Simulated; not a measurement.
Sr2SO, ordered on the rocksalt lattice (R-3m) with 4 atoms a cell at its r2SCAN geometry, run in a plane-wave code at 2 levels of theory. These are computed values for a spin-unpolarised cell that may be hypothetical; none is a measurement.

The HSE06 input:
```yaml
crystal:
  lattice:
    - [1.9712100359, 1.1380786449, 6.5231612101]
    - [-1.9712100359, 1.1380786449, 6.5231612101]
    - [0.0, -2.2761572897, 6.5231612101]
  atoms:
    - { symbol: O, position: [1.0, 0.0, 0.0] }
    - { symbol: S, position: [0.5, 0.5, 0.5] }
    - { symbol: Sr, position: [0.2608193648, 0.2608193648, 0.2608193648] }
    - { symbol: Sr, position: [0.7391806352, 0.7391806352, 0.7391806352] }
kpoints:
  mp_grid: { grid: [6, 6, 6] }
  band_path:
    path:
      - [0.0, 0.0, 0.0]
      - [0.5, 0.5, 0.5]
      - [0.8130407627, 0.1869592373, 0.5]
      - [0.5, -0.1869592373, 0.1869592373]
      - [0.5, 0.0, 0.0]
      - [0.3434796186, -0.3434796186, 0.0]
      - [0.6565203814, 0.0, 0.3434796186]
      - [0.5, 0.0, 0.5]
    npoints: 1
hamiltonian:
  xc: hse06
scf:
  occupations: { method: fixed }
  n_extra_bands: 5
output:
  forces: true
  stress: true
  eigenvalues: true
```

Main results, then, where recorded, the levels near the gap in eV from the Fermi energy (columns number the bands from 0), one row a point of the path (Γ, T, H₂, H₀, L, S₀, S₂, F):
```
Crystal: 4 atoms, lattice volume = 87.804 Å³
Symmetry: 12 space group operations
Space group: R-3m (ITA 166)
```
```
Basis set: ecut = 420 eV, 1737 PW (Γ), FFT grids on a1−a3, a2−a3, a3
k-points: 32 of 216
SCF 1 stopped early in 2 iterations: F = -8564.819496 eV  dr2 = 1.82e-4
Exchange kernel: α = 0.2500, screened, ω = 0.2079 Å⁻¹, Wigner–Seitz truncation, v(0) = 1046.7438 eV·Å³, q-mesh 6×6×6
SCF 2 stopped early in 7 iterations: F = -8570.461930 eV  dr2 = 2.58e-7
hybrid outer 1: dexx = +1.015e-2 eV, tail = 9.78e-6 eV
SCF 3 converged in 4 iterations: F = -8570.461911 eV  dr2 = 4.34e-10
hybrid outer 2: dexx = +1.535e-7 eV, tail = 4.75e-9 eV, Δε = 1.11e-3 eV, ΔF = 1.10e-3 eV/Å
Free energy (F): -8570.461911 eV
Fermi energy:    6.397726 eV
--- Forces (eV/Å), atoms counted from 1 ---
  atom   1  O       0.00000      0.00000      0.00000
  atom   2  S       0.00000      0.00000      0.00000
  atom   3  Sr      0.00000      0.00000    -0.03953
  atom   4  Sr      0.00000      0.00000      0.03953
--- Stress (GPa, compression-positive) ---
       -0.304902       0.000000       0.000000
        0.000000      -0.304902       0.000000
        0.000000       0.000000      -0.139677
  P = ⅓ Tr σ = -0.2498 GPa (-2.498 kbar)
```
```tsv
band_11	band_12	band_13	band_14	band_15	band_16	band_17	band_18
-1.856	-1.856	-0.583	0.000	0.000	4.162	5.896	6.024
-2.019	-1.726	-1.726	-0.240	-0.240	5.051	5.931	6.946
-2.116	-1.609	-1.404	-1.402	-1.351	5.316	6.085	6.701
-2.116	-1.609	-1.404	-1.402	-1.351	5.316	6.085	6.701
-2.183	-1.663	-1.563	-1.414	-0.631	5.006	5.007	6.833
-2.063	-1.589	-1.452	-1.388	-1.340	5.376	6.352	6.472
-2.063	-1.589	-1.452	-1.388	-1.340	5.376	6.352	6.472
-1.780	-1.679	-1.620	-0.892	-0.494	3.482	7.023	7.120
```

HSE06 gives an indirect gap of 3.48 eV, from Γ to F; the least direct gap is 3.98 eV at F.

PBE0. Against the first input these blocks differ (the band path and keys that only write files left aside):
```yaml
hamiltonian:
  xc: pbe0
```

```
Basis set: ecut = 420 eV, 1737 PW (Γ), FFT grids on a1−a3, a2−a3, a3
k-points: 32 of 216
SCF 1 stopped early in 2 iterations: F = -8564.819606 eV  dr2 = 1.81e-4
SCF 2 stopped early in 7 iterations: F = -8570.379108 eV  dr2 = 1.06e-6
hybrid outer 1: dexx = +1.475e-2 eV, tail = 1.35e-5 eV
SCF 3 converged in 4 iterations: F = -8570.379135 eV  dr2 = 4.33e-10
hybrid outer 2: dexx = +3.203e-7 eV, tail = 7.31e-9 eV, Δε = 9.30e-4 eV, ΔF = 9.44e-4 eV/Å
Free energy (F): -8570.379135 eV
Fermi energy:    6.026283 eV
--- Forces (eV/Å), atoms counted from 1 ---
  atom   1  O       0.00000      0.00000      0.00000
  atom   2  S       0.00000      0.00000      0.00000
  atom   3  Sr      0.00000      0.00000    -0.04065
  atom   4  Sr      0.00000      0.00000      0.04065
--- Stress (GPa, compression-positive) ---
       -0.357265       0.000000       0.000000
        0.000000      -0.357265       0.000000
        0.000000       0.000000      -0.205729
  P = ⅓ Tr σ = -0.3068 GPa (-3.068 kbar)
```
```tsv
band_11	band_12	band_13	band_14	band_15	band_16	band_17	band_18
-1.895	-1.895	-0.588	0.000	0.000	4.848	6.625	6.761
-2.056	-1.762	-1.762	-0.247	-0.247	5.778	6.644	7.688
-2.162	-1.649	-1.437	-1.435	-1.375	6.043	6.819	7.435
-2.162	-1.649	-1.437	-1.435	-1.375	6.043	6.819	7.435
-2.233	-1.699	-1.604	-1.439	-0.644	5.732	5.732	7.561
-2.108	-1.629	-1.486	-1.419	-1.366	6.103	7.088	7.204
-2.108	-1.629	-1.486	-1.419	-1.366	6.103	7.088	7.204
-1.819	-1.713	-1.662	-0.908	-0.504	4.190	7.734	7.863
```

With PBE0 the valence top lies at Γ and the conduction bottom at F, 4.19 eV higher; the smallest vertical gap, at F, is 4.69 eV. The mean stress, -0.3 GPa, is small, and the program warns that its thresholds are loose for a hybrid's stress.

Totals of different functionals can't be compared.

The runs are scalar-relativistic, without spin-orbit coupling.

Wall times with 4 atoms in the input: PBE band structure, 17 s; PBE relaxation, 48 s; r2SCAN relaxation, 1.8 min; PBE0 single point, 8.7 min; HSE06 single point, 11 min. They ran on 2 threads (processor not recorded). The times give a sense of scale, and aren't a controlled comparison. The program was a development build.
